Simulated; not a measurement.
# Structure optimisation: copper, hcp

Method: DFT, BLYP, plane waves (420 eV) with PAW, scalar-relativistic. The PAW files were generated under PBE, with cores re-solved for the functional.

k-point mesh 14×14×8, Fermi-Dirac smearing 0.1 eV, no spin polarisation. Cell and atoms relax.

Starting structure:

```cif
data_structure
_symmetry_space_group_name_H-M 'P 1'
_symmetry_Int_Tables_number 1
_cell_length_a 2.5562
_cell_length_b 2.5562
_cell_length_c 4.1742
_cell_angle_alpha 90.000
_cell_angle_beta 90.000
_cell_angle_gamma 120.000
_cell_volume 23.62
loop_
_atom_site_label
_atom_site_type_symbol
_atom_site_fract_x
_atom_site_fract_y
_atom_site_fract_z
_atom_site_occupancy
Cu1 Cu 0.33333 0.66667 0.25000 1
Cu2 Cu 0.66667 0.33333 0.75000 1
```

Task: The pressure at the start is 10.3 GPa. By how much does the volume change?

Result: From 11.81 to 12.73 Å³ per atom, 7.8 %. The final cell has a = 2.617 Å, c = 4.290 Å (c/a = 1.639).

Task: How much energy does the relaxation gain?

Result: 27.4 meV per atom.

Path of the relaxation (the plane waves are chosen anew near the end, which can shift the energy a little):

```tsv
step	E − E(final) (meV/atom)	V (Å³/atom)	P (GPa)	max force (eV/Å)
0	27.36	11.810	10.30	0.000
1	7.40	12.240	4.91	0.000
2	0.56	12.659	0.59	0.000
3	0.47	12.718	0.04	0.000
4	0.47	12.723	0.00	0.000
5	0.00	12.723	0.04	0.000
6	0.00	12.727	0.00	0.000
7	0.00	12.727	0.00	0.000
```

Cost: the BLYP relaxation behind this (2 atoms in its input) took 7.5 s (wall time) on 2 threads of Intel Xeon Platinum 8559C (Emerald Rapids). The host was shared with other jobs. The program was a development build.
